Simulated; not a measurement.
Relaxed sheet of WSO (a trial structure of the 1H type), cell area A = 7.735 Å²:

```
CELL_PARAMETERS angstrom
2.98855 0.00000 0.00000
-1.49427 2.58816 0.00000
0.00000 0.00000 32.00000
ATOMIC_POSITIONS crystal
W 0.00000 0.00000 0.50487
O 0.33333 0.66667 0.54142
S 0.33333 0.66667 0.45371
```

All numbers below come from an electronic-structure code, DFT PBE+D3(BJ), scalar-relativistic, plane waves, PAW. Cutoff 420 eV; k points 12×12×1 on the computed 3-atom cell (Γ-centred); Gaussian smearing, width 0.02 eV; no spin polarisation. No periodic images along c.

Under biaxial strain, atoms relaxed, stress positive in compression; ΔE is the free energy at this smearing, of which the stress is the derivative:

```csv
strain (%),σxx (N/m),σyy (N/m),ΔE (meV/cell),thickness (Å)
-2,5.463,5.463,50.55,2.848
+2,-4.629,-4.629,46.61,2.769
```

**Question.** Which in-plane elastic constants follow from the stresses?

**Answer.** With εxx = εyy = ε the tension along x is (C11 + C12)ε. The central difference gives C11 + C12 = (5.463 − (-4.629))/0.04 = 252.3 N/m and C22 + C12 = 252.3 N/m. The layer modulus for a change of area, (C11 + C22 + 2C12)/4, is 126.1 N/m.

**Question.** Do the energies agree?

**Answer.** The second difference [ΔE(−ε) + ΔE(+ε)]/(A·ε²) = (50.55 + 46.61) meV/(7.735 Å² × 0.0004) × 16.02 N/m per eV/Å² = 503.1 N/m should equal C11 + C22 + 2C12 = 504.6 N/m; they differ by 0.3 %, so the two routes agree. The stress in compression and in tension differ in size because of the third-order constants.

**Question.** The unstrained thickness between the outer atoms is 2.807 Å. How does it respond?

**Answer.** d ln t/dε = (2.769 − 2.848)/(2.807 × 0.04) = -0.70: the sheet thins as it is stretched, as its bonds turn towards the plane.

**Question.** The gap on the k mesh is 1.966 eV at −2 %, 1.668 eV unstrained and 1.228 eV at +2 %. What is its slope?

**Answer.** On the stretched side -220 meV a percent, on the compressed side -149 meV a percent.

Wall-clock times with 3 atoms in the input, where recorded: PBE+D3(BJ) cell relaxation, 21 s; PBE+D3(BJ) relaxation (5 runs), 32 to 51 s each. They ran on one thread (processor not recorded). Each time covers all that its run computed. The program was a development build.
